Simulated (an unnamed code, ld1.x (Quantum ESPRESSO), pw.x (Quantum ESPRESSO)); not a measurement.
# beryllium (Be): does the ultrasoft potential hold in the solid?

ld1.x (Quantum ESPRESSO) 7.5 input, shortened:

```
&input
   title='Be', zed=4., rel=1, dft='PBE', iswitch=3,
   config='[He] 2s2 2p0 3d-2'
 /
 &inputp
   pseudotype=3, tm=.true., lloc=-1, rcloc=3.70,
   nlcc=.true.,
   which_augfun='PSQ', rmatch_augfun=1.45
 /
6
2S  1  0   2.00   0.00  1.45  1.80  0.0
2S  1  0   0.00   2.05  1.45  1.80  0.0
2P  2  1   0.00   0.00  4.10  4.35  0.0
2P  2  1   0.00   1.60  4.10  4.35  0.0
3D  3  2  -2.00   0.15  2.95  4.00  0.0
3D  3  2  -2.00   2.10  2.95  4.00  0.0
 &test
   configts(1)='2s2 2p0'
 /
```

Atomic tests: cutoffs needed: 6 Ry and 10 Ry (the cutoffs (Ry, on a coarse ladder) from which the occupation-weighted sum of valence levels, in a spherical-Bessel basis at the reference potential, stays within 10 and 1 mRy of its value at 400 Ry); ghost test: no extra level below or beside the all-electron valence levels (s, p, d, f tested) (spherical-Bessel basis up to 400 Ry, 20 bohr box); largest excitation error: +20 meV (all-electron minus pseudo) for 2s0 2p1, out of 5 test configurations.

Crystal test: bcc Be in pw.x 7.5, no spin, 18³ k-points, Fermi–Dirac smearing 0.01 Ry, cutoffs 40/400 Ry. The reference is all-electron LAPW (unnamed code) with the same functional, mesh and smearing; V0 and B0 come from Birch–Murnaghan fits to the pressures at five volumes. Errors are pseudo minus all-electron; Δ is the rms difference of the E(V) curves that follow from these fits, minima aligned, over ±6 % about the mean V0. Mesh and smearing are coarse, so the numbers serve the comparison and aren't converged zero-temperature values; the lattice is a test structure that the element need not adopt.

All-electron: a0 = 2.501 Å (V0 = 7.82 Å³/atom), B0 = 122.0 GPa.

Task: How far does the potential miss the all-electron equation of state?

Result: mean pressure error (GPa): +37.30. The pressure does not cross zero within the volumes sampled, so no fit is given. The largest radius (4.35 bohr) exceeds half the bond length (2.05 bohr), so the spheres overlap, which is one possible source of error among others. This is a poor potential for the solid. The atomic tests give no hint of an error of this size, and its cause was not traced.

```json
{"V (Å³/atom)": "7.430", "P all-electron (GPa)": "6.89", "P pseudo (GPa)": "57.65"}
{"V (Å³/atom)": "7.625", "P all-electron (GPa)": "3.27", "P pseudo (GPa)": "46.20"}
{"V (Å³/atom)": "7.821", "P all-electron (GPa)": "0.04", "P pseudo (GPa)": "36.28"}
{"V (Å³/atom)": "8.017", "P all-electron (GPa)": "-2.85", "P pseudo (GPa)": "27.77"}
{"V (Å³/atom)": "8.212", "P all-electron (GPa)": "-5.43", "P pseudo (GPa)": "20.51"}
```

Task: At the middle volume, how do free energy and pressure move when the wave cutoff is lowered (ecutrho held at 400 Ry)?

Result:

| cutoff (Ry) | shift of F (meV/atom) | shift of P (GPa) |
| --- | --- | --- |
| 18 | +0.6 | +0.02 |
| 24 | +0.2 | +0.00 |
| 32 | +0.1 | +0.00 |

The run at the middle volume (195 k-points, 4 iterations) took about 4.6 s on one core of a shared host (Neoverse-V1, 32 threads, 247 GiB, load 11).
